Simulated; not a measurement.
The calculation used an electronic-structure code, DFT PBE, scalar-relativistic, plane waves, PAW. All cells share a 420 eV cutoff and Γ-centred k meshes spaced about 0.3 Å⁻¹ or finer (0.25 for metals, 2π included). No spin polarisation.

These are static total energies at zero pressure.

Two forms of Be₆S were relaxed alike.

A. Space group P4/mmm (No. 123), tetragonal, a = 3.248 Å, c = 6.450 Å. Around Be on a site of symmetry 2mm lie 8 Be at 2.20–2.30 Å and 2 S at 2.38 Å; Be on a site of symmetry 4/mmm is surrounded by 12 Be at 2.20–2.30 Å; around Be on a second site of symmetry 4/mmm lie 12 Be at 2.20–2.30 Å; S is surrounded by 8 Be at 2.38 Å.

B. Space group I4/mmm (No. 139), tetragonal, a = 3.275 Å, c = 12.739 Å. Be on a site of symmetry 2mm has 8 Be at 2.15–2.32 Å and 2 S at 2.38 Å; Be on a site of symmetry 4mm has 12 Be at 2.15–2.32 Å; S is surrounded by 8 Be at 2.38 Å.

Question: Which would you expect to be lower, and how large is the difference?

Answer: B is lower, by 20 meV/atom. A has space group P4/mmm (No. 123), 9.7 Å³/atom and no gap on its mesh; B has space group I4/mmm (No. 139), 9.8 Å³/atom and no gap. Even the lower one lies +0.09 eV/atom against the reference forms of the elements (uncorrected), so neither is stable at this level. Both come from trial cells of a structure search, whose lowest cell (C222, 10.2 Å³/atom) lies 66 meV/atom below the lower of the two.

The k mesh leaves some 4 meV/atom of noise in the energy of each metallic cell. With atoms moved at random, A (by 85 meV/atom) fell into a lower structure. B had no clear such test and can be a saddle point. Some types were kept out of the candidates beforehand, so the set may lack a known form.

B is favoured over A by 20 meV/atom, a modest preference between two closely related metallic arrangements. The shortest Be–S distance is 2.38 Å in both, and the Be–Be ranges overlap, so the difference probably comes from how the sulfur-containing layers are stacked and how the beryllium between them relaxes, rather than from a change in bond type.

Sulfur can take up only part of the valence electrons of so much beryllium. The rest occupy delocalised Be–Be states, consistent with the absence of a gap. The Be–S contacts are clearly longer than those in tetrahedral BeS, which suggests that keeping a dense beryllium framework sacrifices much of the strong polar bonding that normally drives sulfide formation. This would account for the positive energy relative to the elements, even in the better of the two forms.

Because BeS is a strongly bound compound, separation into BeS and beryllium metal should be far more favourable than separation into the elements, so the elemental reference understates how unfavourable both structures are.

Timing: 3 of the runs behind this (PBE cell relaxation; inputs of 7 atoms) took 61 s to 3.9 min of wall time each, on one thread of Intel Xeon at 2.5 GHz (Skylake/Cascade Lake). Launch command: `dft run input.yaml --threads 1 --pin off --max-ram 2560MiB --backend cpu --events-out ev --progress --plain --runs-dir out`. The hosts were shared, and the program was a development build.
